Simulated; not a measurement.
Level of theory: DFT PBE, scalar-relativistic, plane waves, PAW. All cells share a 420 eV cutoff and Γ-centred k meshes spaced about 0.3 Å⁻¹ or finer (0.25 for metals, 2π included). No spin polarisation.

Relaxed structures of Ti₆Mo, with energies over the first row. Coordination counts all near atoms (those within 1.25 times the shortest distance at each site; a plus sign parts nearer from farther groups; a slash parts the counts of unlike sites).

| # | form | sites | V (Å³/atom) | coordination | ΔE (meV/atom) |
| --- | --- | --- | --- | --- | --- |
| 1 | Fm-3m | Ti 24d; Mo 4b | 18.5 | Ti 10, Mo 12 | 0 |
| 2 | P4/mmm | Ti 2e, 4j; Mo 1b | 18.5 | Ti 10/2+8, Mo 4+8 | 12 |

A further structure, relaxed alike:

```
Ti Mo
1.0
    -3.26662    3.26662    2.97171
     3.26662   -3.26662    2.97171
     3.26662    3.26662   -2.97171
Ti Mo
6 1
Direct
  0.50000 0.50000 0.50000
  0.00000 0.00000 0.50000
  0.50000 0.00000 0.00000
  0.00000 0.50000 0.00000
  0.50000 0.00000 0.50000
  0.00000 0.50000 0.50000
  0.50000 0.50000 0.00000
```

Q: Place it among the others.

A: It is the lowest, 25 meV/atom below row 1, with space group I4/mmm (No. 139) and 18.1 Å³/atom. Counting all near atoms, this cell has Ti 12, Mo 8+4 and row 1 has Ti 10, Mo 12. Ti on a site of symmetry 2/m is surrounded by 2 Mo at 2.75 Å, 4 Ti at 2.75 Å, 2 Ti at 2.97 Å and 4 Ti at 3.27 Å; around Ti on a site of symmetry mmm lie 8 Ti at 2.75 Å, 2 Ti at 2.97 Å and 2 Mo at 3.27 Å; around Mo lie 8 Ti at 2.75 Å and 4 Ti at 3.27 Å.

Even the lowest cell shown lies +0.33 eV/atom against the elements' standard structures at this level. For metals, differences of a few meV/atom aren't resolved. A magnetic state wasn't ruled out in cells without spin, among them P4/mmm. Trial moments fell under 0.15 μB along the way in I4/mmm and Fm-3m; another start might hold them. With atoms moved at random, row 2 (by 122 meV/atom) fell into a lower structure. Row 1 and the further cell had no clear such test and can be saddle points. Some structure types and database cells were kept out of the candidates from the start, so a known form may be missing.

Wall times with 7 atoms in the input, where recorded: PBE single point (3 runs), 10 to 19 s each; PBE cell relaxation (3 runs), 24 to 62 s each. They ran on one thread of Intel Xeon 6975P-C (Granite Rapids). Launch command: `dft run input.yaml --threads 1 --pin off --max-ram 2560MiB --backend cpu --events-out ev --progress --plain --runs-dir out`. The times give a sense of scale, and aren't a controlled comparison. The hosts were shared, so the times are rough. The program was a development build.
